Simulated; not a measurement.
Input

```yaml
crystal:
  lattice:
    - [3.0351006347, 0.0, 0.0]
    - [-1.5175503173, 2.6284742527, 0.0]
    - [0.0, 0.0, 4.7007543954]
  atoms:
    - { symbol: Ge, position: [0.3333333333, 0.6666666667, 0.25] }
    - { symbol: Ge, position: [0.6666666667, 0.3333333333, 0.75] }
hamiltonian:
  xc: r2scan
  pseudopotentials:
    kind: paw_fr
    paw:
      Ge: "pseudopotentials/Ge.paw"
basis:
  ecutwfc: 500
  fft_grid_basis: typed
kpoints:
  mp_grid: { grid: [12, 12, 7], shift: [0, 0, 0] }
magnetization:
  noncollinear: true
  spin_orbit: true
scf:
  occupations: { method: fermi_dirac, width: 0.1 }
```

and its output:

```
Engine: dft, x86_64-unknown-linux-gnu
Pseudopotentials: kind: paw_fr
Pseudopotential: Ge, paw_fr, valence charge 14, recommended cutoff 500 eV (meta_gga) 
Functional definition: r2SCAN
  parameter k0 = 0.174
  parameter k1 = 0.065
  parameter a1 = 4.9479
  exchange = r2scan_x(k0 = k0, k1 = k1, a1 = a1)
  correlation = r2scan_c
non-collinear run that drives no moment, with spin-orbit: no starting moment large enough to seed its density (crystal.atoms[].spin), no starting occupations that ask for one, no magnetisation constraint and no magnetic field, so the semilocal B_xc is pinned to zero
Crystal: 2 atoms, lattice volume = 37.501 Å³
Basis set: ecut = 500 eV, 953 PW (Γ), exchange–correlation on 96×96×144 points (64 copies of the dense FFT grid, shifted against one another)
Bands: 36, of which v1, the nominal top of the filled ones, is band 28 counted from 1 (27 counted from 0)
Symmetry: 24 space group operations + 24 with time reversal
Magnetic group: BNS 194.264 (UNI 1494), of the structure as read, at distance tolerance 3.3e-5 Å
k-points: 76 of 1008
Projection manifold: j_resolved (fully-relativistic pseudo-atomic orbitals)
Non-local potential: Ge, projectors of the file, l = 0: 2, l = 1: 4, l = 2: 6, l = 3: 2
PAW form: soft (Blöchl's): semilocal exchange-correlation on the pseudo side does not see the compensation charge
PAW frozen core: Ge, regenerated for the run's functional (the file was generated under x = pbe(κ = 0.804, μ = 0.2195149727645171), c = pbe(β = 0.06672455060314922))
PAW one-centre angular grid: Ge, 590 points (default); XC on 269 of its mesh's 2687 points in the sphere
Initial density: superposition of atomic densities (chi_scale 0.1, normalization cell)
Initial wavefunctions: pseudopotential atomic-orbital guess
Functional: x = r2scan, c = r2scan; τ floored in thin density (d = 2e-4 eV/Å³)
iter 1 solved again at ethr=1.76e-4 eV; its pass at ethr=3.10e-3 eV (dr2=4.93e-2 eV) is discarded
SCF iter   1: F=—  HF=-8599.186461 eV  |F-HF|=—  |Δ(HF+E_count)|=         —  Δρ=1.44e-2  dr2=5.03e-2  dr2_τ=1.67e-4  dr2_m=0.00e0 (ungated)  ethr=1.76e-4  |M|=0.00e0 ∫|m|=0.00e0 μB  |m|>n=0.0e0 m-floor=0.0e0 τ_xc=0.0e0  β_m=0.30  ⟨swp⟩=1.0  Hψ=7983  notcnv=0
SCF iter   2: F=—  HF=-8599.201290 eV  |F-HF|=—  |Δ(HF+E_count)|=   1.48e-2  Δρ=1.11e-2  dr2=3.31e-2  dr2_τ=1.02e-4  dr2_m=0.00e0 (ungated)  ethr=1.76e-4  |M|=0.00e0 ∫|m|=0.00e0 μB  |m|>n=0.0e0 m-floor=0.0e0 τ_xc=0.0e0  β_m=0.65  ⟨swp⟩=2.0  Hψ=1892  notcnv=0
SCF iter   3: F=—  HF=-8599.207191 eV  |F-HF|=—  |Δ(HF+E_count)|=   5.90e-3  Δρ=2.71e-3  dr2=1.02e-3  dr2_τ=8.95e-6  dr2_m=0.00e0 (ungated)  ethr=1.18e-4  |M|=0.00e0 ∫|m|=0.00e0 μB  |m|>n=0.0e0 m-floor=0.0e0 τ_xc=0.0e0  β_m=0.59  ⟨swp⟩=3.0  Hψ=2730  notcnv=0
SCF iter   4: F=—  HF=-8599.207267 eV  |F-HF|=—  |Δ(HF+E_count)|=   7.65e-5  Δρ=7.11e-4  dr2=1.15e-4  dr2_τ=4.11e-7  dr2_m=0.00e0 (ungated)  ethr=3.64e-6  |M|=0.00e0 ∫|m|=0.00e0 μB  |m|>n=0.0e0 m-floor=0.0e0 τ_xc=0.0e0  β_m=0.80  ⟨swp⟩=2.0  Hψ=2460  notcnv=0
SCF iter   5: F=—  HF=-8599.207627 eV  |F-HF|=—  |Δ(HF+E_count)|=   3.60e-4  Δρ=1.58e-4  dr2=5.23e-6  dr2_τ=2.54e-8  dr2_m=0.00e0 (ungated)  ethr=4.11e-7  |M|=0.00e0 ∫|m|=0.00e0 μB  |m|>n=0.0e0 m-floor=0.0e0 τ_xc=0.0e0  β_m=0.89  ⟨swp⟩=2.7  Hψ=2257  notcnv=0
SCF iter   6: F=—  HF=-8599.207644 eV  |F-HF|=—  |Δ(HF+E_count)|=   1.68e-5  Δρ=7.39e-6  dr2=1.07e-8  dr2_τ=7.97e-11  dr2_m=0.00e0 (ungated)  ethr=3.57e-10  |M|=0.00e0 ∫|m|=0.00e0 μB  |m|>n=0.0e0 m-floor=0.0e0 τ_xc=0.0e0  β_m=0.93  ⟨swp⟩=1.9  Hψ=3581  notcnv=0
SCF iter   7: F=-8599.207644 eV  HF=-8599.207644 eV  |F-HF|=6.40e-9  |Δ(HF+E_count)|=   2.17e-8  Δρ=2.76e-6  dr2=1.81e-9  dr2_τ=5.91e-12  dr2_m=0.00e0 (ungated)  ethr=3.82e-11  |M|=0.00e0 ∫|m|=0.00e0 μB  |m|>n=0.0e0 m-floor=0.0e0 τ_xc=0.0e0  ⟨swp⟩=1.0  Hψ=4131  notcnv=0
SCF 1 converged in 7 iterations: F = -8599.207644 eV  dr2 = 1.81e-9
SCF converged after 7 iterations
Magnetization: |M| = 0.0000 μB,  M = (+0.0000, +0.0000, +0.0000) μB
Absolute magnetization: 0.0000 μB (∫|m|)
  site 0: m = (+0.0000, +0.0000, +0.0000) μB, |m| = 0.0000 μB  (R = 1.21 Å)
  site 1: m = (+0.0000, +0.0000, +0.0000) μB, |m| = 0.0000 μB  (R = 1.21 Å)
Free energy (F): -8599.207644 eV
Harris-Foulkes:  -8599.207644 eV  (|F-HF|=6.40e-9)
Internal energy: -8599.181603 eV  (E = F + TS)
E sigma→0 (E₀):  -8599.194624 eV
Entropy (-TS):   -0.026041 eV (-13.020 meV/atom)
Fermi energy:    11.143865 eV
--- Per-component energies (eV) ---
  E_band       = -242.450154
  E_kinetic    = 219.609844
  E_local      = -4248.539987  (includes V_loc(G=0)·N_el)
  E_nonlocal   = 832.957503
  E_hartree    = 1859.113835
  E_xc         = -137.874224
  E_vxc        = -136.151660  (∫ρ·V_xc dr)
  E_paw        = -4055.252520  (= ΣΔE_a)
  E_vpaw       = -636.691752  (= ΣTr[D̂ρ^β])
  E_aug_tail   = 0.000028  (compensation charges beyond the density's cutoff)
  E_vtau       = 8.138178  (kinetic-family band-sum trace: ∫τ·v_τ [+ j·A + Jᵃ·Aᵃ] dr)
  E_ewald      = -3067.054883
  E_core_change = -2.141200  (= ΣΔE_core)
  E_smearing   = -0.026041  (= −TS)
  E_closure    = -0.000000  (closes the sum)
  Σ components = -8599.207644   (vs F -8599.207644, Δ=0.00e0)
```

Command:

```sh
dft run input.yaml --threads 1 --pin off --max-ram 3584MiB --backend cpu --events-out ev --progress --plain --runs-dir out
```

On 1 thread of Intel(R) Xeon(R) Platinum 8259CL CPU @ 2.50GHz (Skylake/Cascade Lake) (shared host) this took about 38 s of wall time and 38 s of CPU time.
